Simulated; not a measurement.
A single-point calculation of TiO2 on the sites of monoclinic HfO2 (relaxed group P2_1/c) with the program, at the level PBE0. The cell was relaxed beforehand with r2SCAN.

Input (YAML):
```yaml
crystal:
  lattice:
    - [4.8034638742, 0.0, -0.018477579]
    - [0.0, 4.8665845341, 0.0]
    - [-0.8448343849, 0.0, 4.9689819188]
  atoms:
    - { symbol: Ti, position: [0.2770109266, 0.4454957368, 0.7145491956] }
    - { symbol: Ti, position: [0.7229890734, 0.9454957368, 0.7854508044] }
    - { symbol: Ti, position: [0.7229890734, 0.5545042632, 0.2854508044] }
    - { symbol: Ti, position: [0.2770109266, 0.0545042632, 0.2145491956] }
    - { symbol: O, position: [0.4463089557, 0.7419958939, 0.9634471535] }
    - { symbol: O, position: [0.5536910443, 0.2419958939, 0.5365528465] }
    - { symbol: O, position: [0.5536910443, 0.2580041061, 0.0365528465] }
    - { symbol: O, position: [0.4463089557, 0.7580041061, 0.4634471535] }
    - { symbol: O, position: [0.0635758105, 0.3224640599, 0.3521157703] }
    - { symbol: O, position: [0.9364241895, 0.8224640599, 0.1478842297] }
    - { symbol: O, position: [0.9364241895, 0.6775359401, 0.6478842297] }
    - { symbol: O, position: [0.0635758105, 0.1775359401, 0.8521157703] }
kpoints:
  mp_grid: { grid: [4, 4, 4] }
  band_path:
    path:
      - [0.0, 0.0, 0.0]
      - [0.0, 0.5, 0.0]
      - [0.0, 0.5, 0.5]
      - [0.0, 0.0, 0.5]
      - [-0.5, 0.0, 0.5]
      - [-0.5, 0.5, 0.5]
      - [-0.5, 0.5, 0.0]
      - [-0.5, 0.0, 0.0]
    npoints: 1
hamiltonian:
  xc: pbe0
scf:
  occupations: { method: fixed }
  n_extra_bands: 7
output:
  forces: true
  stress: true
  eigenvalues: true
```

Wall time 4.7 min on 1 × NVIDIA H100 80GB HBM3 with 2 threads of AMD EPYC 7R13 Processor (Zen 3), with other jobs on the host, load about 5.0 per core; peak host memory 3.1 GiB.

**Question.** Predict the output.

**Answer.** The output, standing remarks left out:
```
Functional definition: PBE0
Crystal: 12 atoms, lattice volume = 116.081 Å³
Basis set: ecut = 420 eV, 2279 PW (Γ)
Bands: 55, of which v1, the nominal top of the filled ones, is band 48 counted from 1 (47 counted from 0)
Symmetry: 4 space group operations
Space group: P21/c (ITA 14)
k-points: 30 of 64
[warm-up without exact exchange]
SCF iter   1: HF=-14554.193164 eV  Δρ=7.59e-3  dr2=5.99e-2
SCF iter   2: HF=-14554.215616 eV  Δρ=1.08e-2  dr2=1.28e-1
SCF iter   3: HF=-14554.192617 eV  Δρ=1.89e-3  dr2=1.43e-3
SCF iter   4: HF=-14554.194951 eV  Δρ=2.08e-3  dr2=5.97e-3
SCF iter   5: HF=-14554.193921 eV  Δρ=2.69e-4  dr2=3.95e-5
SCF 1 stopped early in 5 iterations: F = -14554.193917 eV  dr2 = 3.95e-5
[exact exchange on]
Exchange kernel: α = 0.2500, full range, Wigner–Seitz truncation, v(0) = 13063.1988 eV·Å³, q-mesh 4×4×4
SCF iter   1: HF=-14553.200038 eV  Δρ=3.39e-2  dr2=1.85e0
SCF iter   2: HF=-14552.912406 eV  Δρ=3.10e-2  dr2=1.10e0
SCF iter   3: HF=-14552.676611 eV  Δρ=4.49e-3  dr2=3.53e-2
SCF iter   4: HF=-14552.822556 eV  Δρ=6.12e-3  dr2=5.79e-2
SCF iter   5: HF=-14552.806438 eV  Δρ=1.02e-3  dr2=1.06e-3
SCF iter   6: HF=-14552.810781 eV  Δρ=9.83e-4  dr2=1.22e-3
SCF iter   7: HF=-14552.810436 eV  Δρ=1.45e-4  dr2=3.34e-5
SCF 2 stopped early in 7 iterations: F = -14552.810424 eV  dr2 = 3.34e-5
hybrid outer 1: dexx = +1.719e-1 eV, tail = 5.11e-4 eV
SCF iter   1: HF=-14552.810099 eV  Δρ=4.41e-4  dr2=2.35e-4
SCF iter   2: HF=-14552.810041 eV  Δρ=9.79e-5  dr2=8.49e-6
SCF iter   3: HF=-14552.810077 eV  Δρ=7.10e-5  dr2=3.39e-6
SCF iter   4: HF=-14552.810076 eV  Δρ=1.72e-5  dr2=7.34e-7
SCF iter   5: HF=-14552.810080 eV  Δρ=1.82e-5  dr2=3.15e-7
SCF iter   6: HF=-14552.810080 eV  Δρ=1.67e-6  dr2=1.20e-7
SCF iter   7: HF=-14552.810080 eV  Δρ=5.83e-6  dr2=2.11e-8
SCF iter   8: HF=-14552.810081 eV  Δρ=3.40e-6  dr2=8.46e-9
SCF iter   9: HF=-14552.810081 eV  Δρ=4.43e-7  dr2=2.89e-10
SCF 3 converged in 9 iterations: F = -14552.810081 eV  dr2 = 2.89e-10
hybrid outer 2: dexx = +6.407e-5 eV, tail = 3.28e-7 eV, Δε = 1.01e-2 eV, ΔF = 2.83e-2 eV/Å
SCF iter   1: HF=-14552.810085 eV  Δρ=6.98e-6  dr2=7.03e-8
SCF iter   2: HF=-14552.810085 eV  Δρ=3.76e-6  dr2=6.92e-9
SCF 4 converged in 2 iterations: F = -14552.810085 eV  dr2 = 6.92e-9
hybrid outer 3: dexx = +4.578e-8 eV, tail = 1.71e-8 eV, Δε = 2.45e-4 eV, ΔF = 1.66e-4 eV/Å
hybrid SCF converged: 3 outer / 18 inner (+5 warm-up)
Free energy (F): -14552.810085 eV
Fermi energy:    8.996133 eV
--- Per-component energies (eV) ---
  E_band       = -926.936285
  E_kinetic    = 2504.624549
  E_local      = -5660.046916
  E_nonlocal   = 373.513720
  E_hartree    = 2148.966045
  E_xc         = -764.762841
  E_vxc        = -968.363188
  E_exx        = -354.357182
  E_paw        = -5309.245082
  E_vpaw       = -765.904428
  E_ewald      = -7490.650048
  E_core_change = -0.872591
--- Forces (eV/Å), atoms counted from 1 ---
  atom   1  Ti    -0.15909    -0.07772    -0.06744
  atom   2  Ti      0.15909    -0.07772      0.06744
  atom   3  Ti      0.15909      0.07772      0.06744
  atom   4  Ti    -0.15909      0.07772    -0.06744
  atom   5  O       0.15000    -0.03499    -0.03217
  atom   6  O     -0.15000    -0.03499      0.03217
  atom   7  O     -0.15000      0.03499      0.03217
  atom   8  O       0.15000      0.03499    -0.03217
  atom   9  O       0.11784    -0.02601      0.06229
  atom  10  O     -0.11784    -0.02601    -0.06229
  atom  11  O     -0.11784      0.02601    -0.06229
  atom  12  O       0.11784      0.02601      0.06229
--- Stress (GPa, compression-positive) ---
       -3.479507       0.000000      -0.237824
        0.000000      -3.397011       0.000000
       -0.237824       0.000000      -3.509130
  P = ⅓ Tr σ = -3.4619 GPa (-34.619 kbar)
```
Iteration counts and the last digits belong to this one run.

The file bands.tsv (bands near the Fermi energy, numbered from 0, rounded):
```tsv
# k_distance	band_43	band_44	band_45	band_46	band_47	band_48	band_49	band_50	band_51
# fermi_ev = 8.996133
# [0, 0, 0] at k_distance = 0.000000
# [0, 0.5, 0] at k_distance = 0.645544
# [0, 0.5, 0.5] at k_distance = 1.278203
# [0, 0, 0.5] at k_distance = 1.923746
# [-0.5, 0, 0.5] at k_distance = 2.587593
# [-0.5, 0.5, 0.5] at k_distance = 3.233136
# [-0.5, 0.5, 0] at k_distance = 3.865796
# [-0.5, 0, 0] at k_distance = 4.511339
# levels_relative_to = fermi_ev
0.000	-1.169	-0.749	-0.609	-0.066	0.000	4.775	4.826	5.340	5.432
0.646	-1.445	-1.041	-1.041	-0.420	-0.420	5.227	5.227	5.572	5.572
1.278	-1.307	-1.241	-1.241	-0.930	-0.930	5.041	5.041	5.179	5.179
1.924	-1.476	-1.189	-1.189	-0.462	-0.462	5.009	5.009	5.187	5.187
2.588	-1.479	-1.191	-1.191	-0.718	-0.718	4.659	4.659	5.646	5.646
3.233	-1.560	-1.315	-1.315	-1.027	-1.027	4.894	4.894	5.271	5.271
3.866	-1.833	-1.080	-1.080	-0.854	-0.854	5.050	5.050	5.299	5.299
4.511	-0.966	-0.940	-0.824	-0.572	-0.127	4.589	5.217	5.245	5.380
```
In order the rows are Γ, Z, D, B, A, E, C₂, Y₂.

The PBE0 gap is indirect, 4.59 eV (Γ to Y₂), below the direct gap of 4.72 eV at Y₂. With the atoms held, the mean pressure is -3.5 GPa (compression positive). (The program warns that its thresholds are loose for a hybrid's stress.) The largest force is 0.19 eV/Å.

All values are calculated for a non-magnetic cell, which may be hypothetical.

The meshes of the hybrids are coarse, so their gaps aren't converged to the digits shown.
